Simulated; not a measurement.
Pt, hcp: geometry optimisation

Level of theory: DFT, RPBE, plane waves (420 eV) with PAW, scalar-relativistic. (PAW data from PBE, frozen cores regenerated.)

k-point mesh 13×13×7, Fermi-Dirac smearing 0.1 eV, no spin polarisation. Cell and atoms relax.

Starting structure:

```cif
data_structure
_symmetry_space_group_name_H-M 'P 1'
_symmetry_Int_Tables_number 1
_cell_length_a 2.7740
_cell_length_b 2.7740
_cell_length_c 4.5300
_cell_angle_alpha 90.000
_cell_angle_beta 90.000
_cell_angle_gamma 120.000
_cell_volume 30.19
loop_
_atom_site_label
_atom_site_type_symbol
_atom_site_fract_x
_atom_site_fract_y
_atom_site_fract_z
_atom_site_occupancy
Pt1 Pt 0.33333 0.66667 0.25000 1
Pt2 Pt 0.66667 0.33333 0.75000 1
```

Problem. What cell does the relaxation end in?

Solution. P6_3/mmc with a = 2.782 Å, c = 4.788 Å (c/a = 1.721); 16.05 Å³ per atom against 15.09 at the start (6.3 %).

Problem. How much energy does the relaxation gain?

Solution. 57.5 meV per atom.

Path of the relaxation (the plane waves are chosen anew near the end, which can shift the energy a little):

```json
{"step": "0", "E − E(final) (meV/atom)": "57.52", "V (Å³/atom)": "15.095", "P (GPa)": "16.06", "max force (eV/Å)": "0.000"}
{"step": "1", "E − E(final) (meV/atom)": "22.19", "V (Å³/atom)": "16.680", "P (GPa)": "-7.92", "max force (eV/Å)": "0.000"}
{"step": "2", "E − E(final) (meV/atom)": "3.93", "V (Å³/atom)": "16.151", "P (GPa)": "-1.61", "max force (eV/Å)": "0.000"}
{"step": "3", "E − E(final) (meV/atom)": "1.17", "V (Å³/atom)": "15.993", "P (GPa)": "0.63", "max force (eV/Å)": "0.000"}
{"step": "4", "E − E(final) (meV/atom)": "0.43", "V (Å³/atom)": "16.042", "P (GPa)": "0.05", "max force (eV/Å)": "0.000"}
{"step": "5", "E − E(final) (meV/atom)": "0.41", "V (Å³/atom)": "16.047", "P (GPa)": "0.00", "max force (eV/Å)": "0.000"}
{"step": "6", "E − E(final) (meV/atom)": "0.00", "V (Å³/atom)": "16.047", "P (GPa)": "-0.01", "max force (eV/Å)": "0.000"}
```

Run time: the RPBE relaxation behind this (2 atoms in its input) took 9.8 s (wall time) on 2 threads (processor not recorded). The program was a development build.
